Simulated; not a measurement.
Ta started on a Zn site in zincblende ZnSe, 64 atoms, charge +1

Computed with DFT, PBEsol, PAW, plane waves.

Command:

```sh
dft run in.yaml --threads 8 --pin off --max-ram 118750MiB --runs-dir r --events-out ev --progress --plain --backend cuda --devices 0, --max-vram 170GiB
```

The input less its lattice and atoms (starting moments on atoms near the defect: 2 μB in all):

```yaml
crystal:
  symmetry: { detect: false }
kpoints:
  mp_grid: { grid: [1, 1, 1], shift: [0.25, 0.25, 0.25] }
hamiltonian:
  xc: pbesol
total_charge: 1
magnetization:
  spin_polarized: true
scf:
  occupations: { method: fermi_dirac, width: 0.01 }
relax:
  f_tol: 0.03
  max_steps: 80
  escape_saddle: false
  adjacent_minimum: "off"
output:
  forces: true
  eigenvalues: true
  populations: true
  charged_corrections: { epsilon: 8.6 }
```

Start:

```
Zn Ta Se
1.0
    11.26675    0.00000    0.00000
     0.00000   11.26675    0.00000
     0.00000    0.00000   11.26675
Zn Ta Se
31 1 32
Direct
  0.99868 0.99974 0.99930
  0.00008 0.00061 0.49757
  0.00035 0.49993 0.99921
  0.99952 0.50050 0.50040
  0.49718 0.99962 0.00350
  0.49537 0.99933 0.50003
  0.49972 0.49774 0.99814
  0.25102 0.25461 0.99905
  0.25108 0.25005 0.50183
  0.25103 0.74787 0.99841
  0.25150 0.74911 0.49835
  0.74775 0.25240 0.99926
  0.75375 0.25098 0.49894
  0.75025 0.74970 0.00295
  0.74849 0.74688 0.49828
  0.25052 0.00044 0.24808
  0.25204 0.99748 0.75170
  0.24908 0.50127 0.25060
  0.24823 0.50284 0.75057
  0.75072 0.99639 0.25043
  0.75097 0.00049 0.74757
  0.75128 0.49677 0.24959
  0.75045 0.50270 0.74826
  0.99930 0.25075 0.24790
  0.00071 0.25159 0.74770
  0.99757 0.75108 0.24856
  0.00011 0.75206 0.75020
  0.49961 0.24855 0.25331
  0.49992 0.25033 0.75157
  0.50018 0.74932 0.25349
  0.49850 0.74854 0.75011
  0.50320 0.49873 0.50231
  0.12398 0.12740 0.12433
  0.12367 0.12032 0.62698
  0.12386 0.62432 0.12558
  0.12519 0.62447 0.62470
  0.62501 0.12513 0.12425
  0.62423 0.12482 0.62413
  0.62361 0.62551 0.12500
  0.62483 0.62467 0.62362
  0.37633 0.37214 0.12435
  0.37208 0.37780 0.62516
  0.37691 0.87608 0.12739
  0.37494 0.87543 0.62482
  0.87584 0.37254 0.12238
  0.87550 0.37419 0.62472
  0.87325 0.87138 0.12147
  0.87300 0.87574 0.62661
  0.37295 0.12508 0.37407
  0.37965 0.12562 0.87773
  0.37539 0.62532 0.37658
  0.37299 0.62559 0.87569
  0.87384 0.12581 0.37445
  0.87234 0.12646 0.87706
  0.87373 0.62541 0.37515
  0.87560 0.62288 0.87268
  0.12606 0.37551 0.37318
  0.12603 0.37455 0.87351
  0.12449 0.87412 0.37568
  0.12456 0.87429 0.87560
  0.62547 0.37469 0.37608
  0.62651 0.37754 0.87361
  0.62597 0.87328 0.37374
  0.62580 0.87720 0.87305
```

Steps:

| step | energy less the first (eV) | largest force component (eV/Å) |
| --- | --- | --- |
| start | 0.000 | 0.748 |
| 1 | -0.439 | 0.278 |
| 2 | -0.499 | 0.040 |
| 3 | -0.501 | 0.011 |

A structure on the way, about -0.44 eV from the start:

```xyz
64
Lattice="11.2667 0.0000 0.0000 0.0000 11.2667 0.0000 0.0000 0.0000 11.2667" Properties=species:S:1:pos:R:3 pbc="T T T"
Zn   11.2586    0.0125   11.2495
Zn    0.0136    0.0059    5.6205
Zn    0.0012    5.6382   11.2646
Zn    0.0014    5.6393    5.6410
Zn    5.6103   11.2642    0.0194
Zn    5.6075    0.0029    5.6480
Zn    5.6371    5.6116   11.2616
Zn    2.8140    2.8407    0.0068
Zn    2.7866    2.7809    5.6259
Zn    2.8182    8.4377   11.2462
Zn    2.7889    8.4772    5.6298
Zn    8.4455    2.8157   11.2547
Zn    8.5129    2.7801    5.6389
Zn    8.4563    8.4653    0.0386
Zn    8.4758    8.4689    5.6036
Zn    2.8153    0.0021    2.7882
Zn    2.8178   11.2510    8.4577
Zn    2.7613    5.6147    2.7944
Zn    2.7658    5.6722    8.4822
Zn    8.4570   11.2471    2.8173
Zn    8.4563   11.2627    8.4381
Zn    8.4923    5.6425    2.7774
Zn    8.4959    5.6394    8.4873
Zn    0.0042    2.8056    2.7846
Zn    0.0007    2.8224    8.4440
Zn   11.2539    8.4665    2.8004
Zn    0.0030    8.4846    8.4613
Zn    5.6107    2.7617    2.7955
Zn    5.6553    2.7623    8.5002
Zn    5.6583    8.4831    2.8038
Zn    5.6126    8.4870    8.4980
Ta    5.6155    5.6128    5.6231
Se    1.4032    1.4015    1.3928
Se    1.3979    1.3911    7.0600
Se    1.3985    7.0501    1.4016
Se    1.3954    7.0551    7.0406
Se    7.0555    1.3959    1.3982
Se    7.0451    1.4050    7.0303
Se    7.0313    7.0391    1.3986
Se    7.0784    7.0771    7.0780
Se    4.2246    4.2189    1.4082
Se    4.1663    4.1782    7.0988
Se    4.2176    9.8581    1.4015
Se    4.2206    9.8591    7.0400
Se    9.8640    4.2079    1.3876
Se    9.8654    4.2199    7.0398
Se    9.8624    9.8592    1.3919
Se    9.8563    9.8679    7.0475
Se    4.2103    1.3927    4.2220
Se    4.2145    1.3949    9.8781
Se    4.1834    7.0860    4.1789
Se    4.2214    7.0383    9.8670
Se    9.8734    1.3946    4.2058
Se    9.8457    1.4120    9.8512
Se    9.8656    7.0449    4.2253
Se    9.8702    7.0598    9.8677
Se    1.3895    4.2130    4.2210
Se    1.4052    4.2135    9.8606
Se    1.3972    9.8652    4.2064
Se    1.4098    9.8644    9.8684
Se    7.0896    4.1719    4.1751
Se    7.0501    4.2324    9.8527
Se    7.0417    9.8698    4.2278
Se    7.0558    9.8684    9.8699
```

End:

```
Zn Ta Se
1.0
    11.26675    0.00000    0.00000
     0.00000   11.26675    0.00000
     0.00000    0.00000   11.26675
Zn Ta Se
31 1 32
Cartesian
  11.2663 0.0029 11.2644
  11.2665 11.2663 5.6309
  11.2648 5.6322 11.2643
  0.0017 5.6347 5.6342
  5.6305 11.2655 11.2649
  5.6320 0.0037 5.6353
  5.6338 5.6325 0.0021
  2.8125 2.8141 0.0020
  2.7735 2.7754 5.6050
  2.8129 8.4531 11.2648
  2.7782 8.4897 5.6610
  8.4544 2.8128 11.2650
  8.4914 2.7788 5.6628
  8.4539 8.4552 0.0052
  8.4892 8.4894 5.6020
  2.8110 0.0031 2.8096
  2.8136 11.2639 8.4545
  2.7721 5.6033 2.7739
  2.7753 5.6667 8.4899
  8.4556 11.2636 2.8138
  8.4545 0.0026 8.4537
  8.4913 5.6643 2.7777
  8.4920 5.6043 8.4905
  0.0036 2.8114 2.8102
  11.2645 2.8120 8.4541
  11.2640 8.4559 2.8120
  0.0031 8.4589 8.4552
  5.6046 2.7708 2.7729
  5.6657 2.7771 8.4913
  5.6649 8.4916 2.7785
  5.6027 8.4911 8.4909
  5.6214 5.6202 5.6217
  1.4052 1.4056 1.4031
  1.3986 1.3979 7.0476
  1.3979 7.0467 1.3986
  1.3992 7.0413 7.0386
  7.0479 1.3970 1.3979
  7.0394 1.4011 7.0385
  7.0391 7.0394 1.4002
  7.0622 7.0620 7.0625
  4.2225 4.2220 1.3995
  4.1888 4.1891 7.0740
  4.2172 9.8610 1.4002
  4.2236 9.8636 7.0396
  9.8620 4.2179 1.4001
  9.8645 4.2244 7.0399
  9.8579 9.8588 1.4052
  9.8607 9.8612 7.0470
  4.2205 1.3990 4.2217
  4.2177 1.4008 9.8609
  4.1895 7.0717 4.1887
  4.2239 7.0394 9.8645
  9.8625 1.4008 4.2171
  9.8566 1.4060 9.8560
  9.8646 7.0403 4.2229
  9.8611 7.0506 9.8607
  1.3978 4.2222 4.2226
  1.3995 4.2179 9.8609
  1.4004 9.8620 4.2166
  1.4064 9.8582 9.8582
  7.0730 4.1886 4.1881
  7.0406 4.2243 9.8646
  7.0394 9.8658 4.2246
  7.0486 9.8609 9.8604
```

The calculation finished and met its thresholds.

Time: 7.3 s of wall time on one NVIDIA GB200 with 8 processor threads, on a host shared with other runs; peak host memory 2.3 GiB.

Task: How much energy did the relaxation gain, and which atom moved most?

Result: 0.50 eV in 3 steps, from a start with small random displacements; atom 30 (Zn) moved 0.10 Å, the median atom 0.03 Å (drift of the whole cell removed).

The moment started at 2 μB and ended at 2.0 μB; no other spin state is shown. The one k point has no symmetry partners, which can distort the end along one axis.
